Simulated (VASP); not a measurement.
# Mg2Sn in VASP 6.6.1, relaxation

INCAR

```
ISIF = 5
NSW = 40
LASPH = .TRUE.
SIGMA = 0.02
GGA = CA
LCHARG = .FALSE.
LREAL = .FALSE.
PREC = Accurate
EDIFF = 1E-7
IBRION = 2
LWAVE = .FALSE.
ENCUT = 600
NBANDS = 16
NELM = 120
ISMEAR = -1
EDIFFG = -5E-3
```

KPOINTS

```
KPOINTS created by Atomic Simulation Environment
0
Gamma
6 6 6
0 0 0
```

POSCAR

```
Sn Mg
 1.0000000000000000
    -0.0000000000000000    3.4073116633439788    3.4073116633439788
     3.4073116633439788   -0.0000000000000000    3.4073116633439788
     3.4073116633439788    3.4073116633439788   -0.0000000000000000
 Sn  Mg
   1   2
Cartesian
  0.0000000000000000  0.0000000000000000 -0.0000000000000000
  1.7036558316719894  1.7036558316719894  1.7036558316719894
  5.1109674950159683  5.1109674950159683  5.1109674950159683
```

The recommended LDA PAW datasets give the neutral cell 18 valence electrons.

Command

```
mpirun -np 1 vasp_std
```

Predict the outcome of this run.

It converged. Results: relaxed cell vector lengths 4.819, 4.819, 4.819 Å; relaxed cell volume 79.12 Å³.

OSZICAR

```
N       E                     dE             d eps       ncg     rms          rms(c)
DAV:   1     0.948480619851E+02    0.94848E+02   -0.90944E+03   512   0.126E+03
DAV:   2    -0.120389661033E+01   -0.96052E+02   -0.92799E+02   552   0.304E+02
DAV:   3    -0.903527717585E+01   -0.78314E+01   -0.77926E+01   656   0.763E+01
DAV:   4    -0.924156837028E+01   -0.20629E+00   -0.20627E+00   648   0.135E+01
DAV:   5    -0.924943383595E+01   -0.78655E-02   -0.78654E-02   768   0.236E+00    0.333E+00
DAV:   6    -0.893598472898E+01    0.31345E+00   -0.27537E-01   648   0.204E+00    0.175E+00
DAV:   7    -0.885678130063E+01    0.79203E-01   -0.20730E-01   632   0.255E+00    0.457E-01
DAV:   8    -0.885562264718E+01    0.11587E-02   -0.18096E-02   664   0.148E+00    0.198E-01
DAV:   9    -0.885548095673E+01    0.14169E-03   -0.17854E-03   648   0.513E-01    0.497E-02
DAV:  10    -0.885541926798E+01    0.61689E-04   -0.22622E-04   688   0.928E-02    0.195E-02
DAV:  11    -0.885542200657E+01   -0.27386E-05   -0.29645E-05   656   0.414E-02    0.669E-03
DAV:  12    -0.885542119147E+01    0.81509E-06   -0.22780E-06   664   0.137E-02    0.284E-03
DAV:  13    -0.885542125129E+01   -0.59817E-07   -0.36767E-07   640   0.486E-03
   1 F= -.88554213E+01 E0= -.88554076E+01  d E =-.885542E+01
```

On sound settings the LDA relaxation ends at 73.56 Å³.

The VASP run behind this (3 atoms in its input) took 27 s of wall time on one MPI rank of Intel Xeon Platinum 8488C. The host was shared with other jobs, which can slow a run.
